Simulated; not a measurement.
## Te2W: from a first guess to the relaxed fluorite type

First guess:

```xyz
3
Lattice="0.0000 3.2386 3.2386 3.2386 0.0000 3.2386 3.2386 3.2386 0.0000" Properties=species:S:1:pos:R:3 pbc="T T T"
W     0.0000    0.0000    0.0000
Te    1.6193    1.6193    1.6193
Te    4.8578    4.8578    4.8578
```

Theory: DFT, PBE, PAW with the program's default frozen-core files, scalar-relativistic.

Cell and atoms relax within the symmetry of the start on a 9×9×9 k mesh with 0.08 eV Fermi–Dirac smearing.

The start is built from a prototype, known or not as a phase of this compound; the cutoff is 420 eV.

Spin–orbit coupling is left out, though it moves levels of the heavy atoms by tenths of an eV or more.

(1) What is the pressure of the first guess?

(2) What does it relax to?

(3) How much energy does the relaxation release?

Results:

(1) 9.70 GPa.

(2) a = 6.658 Å, b = 6.658 Å, c = 6.658 Å, α = 90.00°, β = 90.00°, γ = 90.00° (conventional cell), 24.59 Å³ per atom:
```
CELL_PARAMETERS angstrom
0.00000 3.32876 3.32876
3.32876 0.00000 3.32876
3.32876 3.32876 0.00000
ATOMIC_POSITIONS crystal
W 0.00000 0.00000 0.00000
Te 0.25000 0.25000 0.25000
Te 0.75000 0.75000 0.75000
```

(3) 54 meV/atom.

Run time: the run behind this (3 atoms in its input) took 17 s on one thread of Intel Xeon Platinum 8375C (Ice Lake). Command: `dft run input.yaml --threads 1 --pin off --max-ram 3072MiB --backend cpu --events-out ev --progress --plain --runs-dir out`. The host was shared with other jobs. The program was a development build.
